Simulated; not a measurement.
input.yaml

```yaml
crystal:
  lattice:
    - [3.1240813837, 0.0, 0.0]
    - [0.0, 3.1240813837, 0.0]
    - [0.0, 0.0, 3.1240813837]
  atoms:
    - { symbol: La, position: [0.0, 0.0, 0.0] }
hamiltonian:
  xc: lda
  pseudopotentials:
    kind: paw
    paw:
      La: "pseudopotentials/La.paw"
basis:
  ecutwfc: 420
  fft_grid_basis: typed
kpoints:
  mp_grid: { grid: [11, 11, 11], shift: [0, 0, 0] }
magnetization:
  spin_polarized: false
scf:
  occupations: { method: fermi_dirac, width: 0.1 }
  lower_state_search: "off"
output:
  stress: true
```

Terminal output

```
Warning: the record states the generating functional pbe (its physics header spells it `PBE`), which answers neither for hamiltonian.xc's functional nor for the lda family's — results may be inconsistent (PPs are generated against a specific XC)
Engine: dft, aarch64-unknown-linux-gnu
Pseudopotentials: kind: paw
Pseudopotential: La, paw, valence charge 11, recommended cutoff 420 eV (normal) 
Functional definition: SPW92
  exchange = slater_x
  correlation = pw_c
Crystal: 1 atoms, lattice volume = 30.491 Å³
Basis set: ecut = 420 eV, 619 PW (Γ)
Bands: 10, of which v1, the nominal top of the filled ones, is band 6 counted from 1 (5 counted from 0)
Symmetry: 48 space group operations
Space group: Pm-3m (ITA 221), of the structure as read, at distance tolerance 3.1e-5 Å
k-points: 56 of 1331
Non-local potential: La, projectors of the file, l = 0: 3, l = 1: 2, l = 2: 2, l = 3: 3
PAW form: soft (Blöchl's): semilocal exchange-correlation on the pseudo side does not see the compensation charge
PAW frozen core: La, regenerated for the run's functional, and the local potential with it (the file was generated under x = pbe(κ = 0.804, μ = 0.2195149727645171), c = pbe(β = 0.06672455060314922))
PAW one-centre angular grid: La, 590 points (default); XC on 64 Gauss nodes
Initial density: superposition of atomic densities (neutral atoms: chi_scale 0, normalization atom), corrected by the library's trained network
Initial wavefunctions: pseudopotential atomic-orbital guess
Functional: x = slater, c = lda
SCF iter   1: F=—  HF=-6075.730598 eV  |F-HF|=—  |Δ(HF+E_count)|=         —  Δρ=8.00e-3  dr2=1.56e-2  ethr=1.77e-3  ⟨swp⟩=4.0  Hψ=2672  notcnv=0
SCF iter   2: F=—  HF=-6075.725806 eV  |F-HF|=—  |Δ(HF+E_count)|=   4.79e-3  Δρ=3.28e-3  dr2=2.48e-3  ethr=1.42e-4  ⟨swp⟩=2.9  Hψ=1481  notcnv=0
SCF iter   3: F=—  HF=-6075.725196 eV  |F-HF|=—  |Δ(HF+E_count)|=   6.10e-4  Δρ=4.89e-4  dr2=4.15e-5  ethr=2.25e-5  ⟨swp⟩=3.0  Hψ=1120  notcnv=0
SCF iter   4: F=—  HF=-6075.725219 eV  |F-HF|=—  |Δ(HF+E_count)|=   2.29e-5  Δρ=7.33e-5  dr2=1.60e-6  ethr=3.77e-7  ⟨swp⟩=2.5  Hψ=908  notcnv=0
iter 5 did not close the SCF: its close was put off for the readings that it lacked (scf_convergence_deferred on its scf_iter line)
SCF iter   5: F=-6075.725219 eV  HF=-6075.725219 eV  |F-HF|=6.56e-9  |Δ(HF+E_count)|=   6.90e-8  Δρ=1.80e-5  dr2=3.25e-8  ethr=1.45e-8  ⟨swp⟩=3.0  Hψ=938  notcnv=0
SCF iter   6: F=-6075.725219 eV  HF=-6075.725219 eV  |F-HF|=5.55e-10  |Δ(HF+E_count)|=   2.33e-9  Δρ=1.84e-6  dr2=7.21e-10  ethr=2.95e-10  ⟨swp⟩=2.1  Hψ=1824  notcnv=0
SCF 1 converged in 6 iterations: F = -6075.725219 eV  dr2 = 7.21e-10
SCF converged after 6 iterations
Free energy (F): -6075.725219 eV
Harris-Foulkes:  -6075.725219 eV  (|F-HF|=5.55e-10)
Internal energy: -6075.666115 eV  (E = F + TS)
E sigma→0 (E₀):  -6075.695667 eV
Entropy (-TS):   -0.059104 eV (-59.104 meV/atom)
Fermi energy:    13.349037 eV
--- Per-component energies (eV) ---
  E_band       = -18.977430
  E_kinetic    = 198.156844
  E_local      = -296.428091  (includes V_loc(G=0)·N_el)
  E_nonlocal   = 99.867437
  E_hartree    = 98.153826
  E_xc         = -140.114795
  E_vxc        = -149.788878  (∫ρ·V_xc dr)
  E_paw        = -5244.417804  (= ΣΔE_a)
  E_vpaw       = -67.091991  (= ΣTr[D̂ρ^β])
  E_aug_tail   = -0.000000  (compensation charges beyond the density's cutoff)
  E_ewald      = -791.206247
  E_core_change = 0.322716  (= ΣΔE_core)
  E_smearing   = -0.059104  (= −TS)
  E_closure    = -0.000000  (closes the sum)
  Σ components = -6075.725219   (vs F -6075.725219, Δ=0.00e0)
--- Stress (GPa, compression-positive) ---
        1.181860      -0.000000       0.000000
        0.000000       1.181860       0.000000
        0.000000       0.000000       1.181860
  P = ⅓ Tr σ = 1.1819 GPa (11.819 kbar)
```

Run time: the run behind this took 0.81 s (wall time) on 2 threads of Arm Neoverse V1. The host was shared, so the time is rough. The program was a development build.
